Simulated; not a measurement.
The elements of this relaxed trial crystal are hidden behind letters.

```
lattice vectors (Å)
   5.5683    0.0000    0.0000
   0.0000    5.5683    0.0000
   0.0000    0.0000    3.0071
fractional positions
X 0.1702 0.1702 0.5000
X 0.8298 0.8298 0.0000
X 0.3298 0.6702 0.2500
X 0.6702 0.3298 0.7500
Z 0.8326 0.1674 0.2500
Z 0.1674 0.8326 0.7500
Z 0.6674 0.6674 0.5000
Z 0.3326 0.3326 0.0000
```

These are results of DFT PBE, scalar-relativistic, plane waves, PAW, not measurements. Cutoff 420 eV, Γ-centred 6×6×10 mesh (8-atom cell), Gaussian smearing of 0.02 eV, no spin polarisation.

| Quantity | Value |
| --- | --- |
| Space group | P4_32_12 (No. 96) |
| Conventional cell | a = 5.568 Å, c = 3.007 Å |
| Volume per atom | 11.65 Å³ |
| Density | 5.96 g/cm³ |
| Formation energy | −0.080 eV/atom |
| Gap on the 6×6×10 mesh of the 8-atom cell | 1.17 eV |

Energies are uncorrected and count from the elements' standard states at the same level.

Task: X is a p-block element of period 4 and Z is a p-block element of period 2. Which elements are they?

Result: X = Ga, Z = N, so the formula is GaN. Density times volume gives a mean mass of 5.96 × 11.65/1.6605 = 41.8 u per atom, and this set has 41.9 u. Around Ga lie 4 N at 1.97–2.02 Å; N has 4 Ga at 1.97–2.02 Å. Other sets within the hints have nearly the same mass, so mass alone doesn't settle it; this one was computed.

Kohn–Sham gaps at this level usually fall short of measured ones. Symmetry constrained the relaxation, so the result can be a saddle point.

Wall time of the runs with 8 atoms in the input, where recorded: PBE single point, 8.8 s; PBE cell relaxation (2 runs), 74 s to 2.1 min each. They ran on one thread of Arm Neoverse V2. Launch command: `dft run input.yaml --threads 1 --pin off --max-ram 2560MiB --backend cpu --events-out ev --progress --plain --runs-dir out`. Each time covers all that its run computed. The hosts were shared, so the times are rough. The program was a development build.
